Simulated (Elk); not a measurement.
Structural energies of virtual metals along a row

Elk 11.2.3 (with local patches), all-electron APW+lo under PBE, scalar-relativistic bands without spin–orbit coupling, R·Kmax = 7.5, k spacing 0.17 Å⁻¹, smearing 0.05 to 0.08 eV. Each row is a metal of one kind of atom with the nuclear charge Z (fractional values are virtual atoms), in bcc, fcc and hcp (c/a = 1.62) at the volume given, which was set and not relaxed, so trends mix Z with V. N(EF) comes from the interpolated density of states. Spin is left out. Energies are extrapolated to zero smearing and carry up to 10 meV/atom of mesh noise.

| Z | V (Å³/atom) | fcc − bcc (meV/atom) | hcp − bcc (meV/atom) | N(EF) bcc (states/eV) | sphere radius (bohr) |
| --- | --- | --- | --- | --- | --- |
| 72.00 | 22.56 | ? | -177 | 1.99 | 2.60 |
| 72.58 | 17.69 | ? | ? | 1.61 | 2.55 |
| 77.47 | 13.24 | -470 | -344 | 1.63 | 2.32 |
| 80.42 | 30.37 | 2 | 14 | 0.54 | 2.60 |
| 80.67 | 30.85 | 11 | -1 | 0.67 | 2.60 |
| 81.78 | 31.82 | -45 | -14 | 0.58 | 2.60 |

Task: Give the missing entry: row "72.58", column "hcp − bcc (meV/atom)".

Result: 156.

Task: What belongs in the row "72.58", column "fcc − bcc (meV/atom)"?

Result: 120.

Task: Fill in "fcc − bcc (meV/atom)" for the row "72.00".

Result: -111.

Run times: 18 timed runs behind this took 15 to 54 s of wall time each (median 23 s), on one thread of various AMD EPYC, Arm Neoverse and Intel Xeon processors. Launch command: `OMP_NUM_THREADS=1 elk`. The hosts were shared with other jobs.
